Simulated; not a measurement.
A trial cell of SiP₇, before relaxation:

```cif
data_structure
_symmetry_space_group_name_H-M 'R3m:H'
_symmetry_Int_Tables_number 160
_cell_length_a 6.6000
_cell_length_b 6.6000
_cell_length_c 11.8000
_cell_angle_alpha 90.000
_cell_angle_beta 90.000
_cell_angle_gamma 120.000
_cell_volume 445.14
loop_
_atom_site_label
_atom_site_type_symbol
_atom_site_symmetry_multiplicity
_atom_site_Wyckoff_symbol
_atom_site_fract_x
_atom_site_fract_y
_atom_site_fract_z
_atom_site_occupancy
Si1 Si 3 a 0.00000 0.00000 0.00000 1
P1 P 9 b 0.50000 0.50000 0.00000 1
P2 P 3 a 0.33333 0.66667 0.22867 1
P3 P 9 b 0.16667 0.83333 0.89500 1
```

These are results of an electronic-structure code, DFT PBE, scalar-relativistic, plane waves, PAW, not measurements. Cutoff 420 eV, Gaussian smearing, Γ-centred meshes. Cell and atoms relax first on a coarse mesh, the cell is then made exact in the group found at 0.06 to 0.08 Å, and last on a converged mesh; the steps can't lower the symmetry of their start. No spin polarisation.

A guess keeps its type if space group and coordination stay and the shape of the cell changes little (axis ratios within about 15 %, angles within 6°); the volume may change.

**Question.** Does it keep its structure type, or change into something else?

**Answer.** It doesn't keep its type. The symmetry stays R3m (No. 160). The volume per atom shrinks by 10.6 %, from 18.5 to 16.6 Å³. The shortest distance stays 2.27 Å (P–P). The ratio c/a of the conventional cell changes by a factor of 0.77. Counting neighbours within 15 % of an atom's shortest distance, the start has P 3, Si 3 and the end P 3, Si 3. In detail, at the end Si is surrounded by 3 P at 2.37 Å and 3 P at 2.78 Å; P on a site of symmetry m has 3 P at 2.27–2.32 Å and 3 P at 2.84–2.90 Å; P on a site of symmetry 3m has 3 P at 2.32 Å; 1 more site not described.

```yaml
crystal:
  lattice:
    - [3.46320, 1.99948, 3.19315]
    - [-3.46320, 1.99948, 3.19315]
    - [0.00000, -3.99896, 3.19315]
  atoms:
    - { symbol: Si, position: [0.01661, 0.01661, 0.01661] }
    - { symbol: P, position: [0.50363, 0.00775, 0.50363] }
    - { symbol: P, position: [0.55108, 0.55108, 0.55108] }
    - { symbol: P, position: [0.00775, 0.50363, 0.50363] }
    - { symbol: P, position: [0.50363, 0.50363, 0.00775] }
    - { symbol: P, position: [0.05704, 0.55023, 0.05704] }
    - { symbol: P, position: [0.55023, 0.05704, 0.05704] }
    - { symbol: P, position: [0.05704, 0.05704, 0.55023] }
```

The last run used a 6×6×6 mesh for its 8-atom cell and Gaussian smearing of 0.10 eV. An odd number of electrons in the primitive cell allows no gap without spin; a larger cell or a magnetic state could open one. The cell is a metal run without spin; a magnetic state may lie lower. A later test with randomly moved atoms came back to the same energy, though modes that don't fit the test's cell weren't probed.

Run times: of two of the runs behind this (PBE cell relaxation; inputs of 8 atoms), the shorter took 27 s of wall time and the longer 84 s, on one thread of Intel Xeon at 2.7 GHz. Launch command: `dft run input.yaml --threads 1 --pin off --max-ram 2560MiB --backend cpu --events-out ev --progress --plain --runs-dir out`. The hosts were shared, so the times are rough. The program was a development build.
